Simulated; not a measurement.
**Structure relaxation of BaNbTe3**

Theory: DFT PBE, scalar-relativistic, plane waves, PAW. Cutoff 420 eV, Γ-centred k mesh, Gaussian smearing, no spin polarisation in the final step.

A relaxed cell is given with its space group left out.

```
Ba Nb Te
1.0
     5.53529    0.00000    0.00000
     0.00000    5.53529    0.00000
     0.00000    0.00000    5.53529
Ba Nb Te
1 1 3
Direct
  0.00000 0.00000 0.00000
  0.50000 0.50000 0.50000
  0.00000 0.50000 0.50000
  0.50000 0.00000 0.50000
  0.50000 0.50000 0.00000
```

Energies over the elements count from the elements' standard structures at the same level, with no empirical corrections.

(1) What space group does it have?

(2) How far does it lie from the elements in energy?

(3) Is it a metal?

## Answers

(1) Pm-3m (No. 221). Conventional cell: a = 5.535 Å. Ba has 12 Te at 3.91 Å; Nb has 6 Te at 2.77 Å; Te is coordinated by 2 Nb at 2.77 Å.

(2) -0.70 eV/atom.

(3) Yes, bands cross the Fermi level on the 8×8×8 mesh.

The final run used a 8×8×8 mesh on its 5-atom cell and 0.10 eV smearing. The k mesh leaves about 4 meV/atom of noise in metals. Spin–orbit coupling is left out. The cell came from a trial start, so BaNbTe3 may not exist in this structure.

Cost: 5 runs of about 11 core-minutes in all, on AMD EPYC 7R43 (Zen 3) (shared hosts).